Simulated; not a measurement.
# A trial form of DyAgH₂

Theory: DFT PBE, scalar-relativistic, plane waves, PAW, and for the lanthanide a 4f-in-core norm-conserving potential. Cutoff 630 eV, Gaussian smearing, Γ-centred meshes. Cell and atoms relax first on a coarse mesh, the cell is then made exact in the group found at 0.06 to 0.08 Å, and last on a converged mesh; the steps can't lower the symmetry of their start. No spin polarisation.

A trial structure of DyAgH₂ was built thus: random cell by space group and Wyckoff sites (Fddd, No. 70). Lengths were set from tabulated atomic sizes, so they are only a guess.

```
Dy Ag H
1.0
     0.00000    4.76925    5.15581
     2.87964    0.00000    5.15581
     2.87964    4.76925    0.00000
Dy Ag H
2 2 4
Direct
  0.25000 0.25000 0.25000
  0.00000 0.00000 0.00000
  0.75000 0.75000 0.75000
  0.50000 0.50000 0.50000
  0.58810 0.91190 0.58810
  0.91190 0.58810 0.91190
  0.66190 0.33810 0.66190
  0.33810 0.66190 0.33810
```

Energies over the elements count from the elements' standard structures at the same level (H₂ as a molecule), with no fitted energy shifts.

Question: Describe the relaxed structure.

Answer: The symmetry goes from Fddd (No. 70) to I4_1/amd (No. 141). The volume per atom shrinks by 26.2 %, from 17.7 to 13.1 Å³. The shortest distance goes from 1.54 Å (Ag–H) to 2.22 Å (Dy–H). The end is written in a standard setting, so origin, axes and order of atoms can differ from the start's. Conventional cell: a = 4.342 Å, c = 11.083 Å. Around Dy lie 6 H at 2.22–2.24 Å, 4 Ag at 3.07 Å, 4 Ag at 3.52 Å and 4 Dy at 3.52 Å; Ag is surrounded by 4 H at 2.24 Å, 4 Dy at 3.07 Å, 2 H at 3.32 Å, 4 Ag at 3.52 Å and 4 Dy at 3.52 Å; H has 3 Dy at 2.22–2.24 Å and 2 Ag at 2.24 Å.

```
Dy Ag H
1.0
    -2.17122    2.17122    5.54157
     2.17122   -2.17122    5.54157
     2.17122    2.17122   -5.54157
Dy Ag H
2 2 4
Direct
  0.00000 0.00000 0.00000
  0.75000 0.25000 0.50000
  0.50000 0.50000 0.00000
  0.25000 0.75000 0.50000
  0.20032 0.20032 0.00000
  0.79968 0.79968 0.00000
  0.54968 0.04968 0.50000
  0.95032 0.45032 0.50000
```

Question: How does it come out in energy, and is it a metal?

Answer: The formation energy is −0.33 eV/atom and the gap on the 10×10×10 mesh of the 8-atom cell is 0 eV (a metal).

A negative formation energy is needed for stability but isn't enough: competing phases decide.

The last run used Gaussian smearing of 0.10 eV. With hydrogen, zero-point motion can shift formation energies by some tens of meV/atom. A later test with randomly moved atoms came back to the same energy, though modes that don't fit the test's cell weren't probed.

The lanthanide is trivalent by construction, without f bands, f moments or other valences. The reference runs of the other elements, and any phases without the lanthanide, used 420 eV, which shifts energies against them by under 10 meV/atom. The lanthanide's reference is the lowest of its hcp, dhcp and fcc cells.

Run times: of two of the runs behind this (PBE cell relaxation; inputs of 8 atoms), the shorter needed 2.8 min of wall time and the longer 3.2 min, on one thread of Arm Neoverse V2. Launch command: `dft run input.yaml --threads 1 --pin off --max-ram 2816MiB --backend cpu --events-out ev --progress --plain --runs-dir out`. The hosts were shared, so the times are rough. The program was a development build.
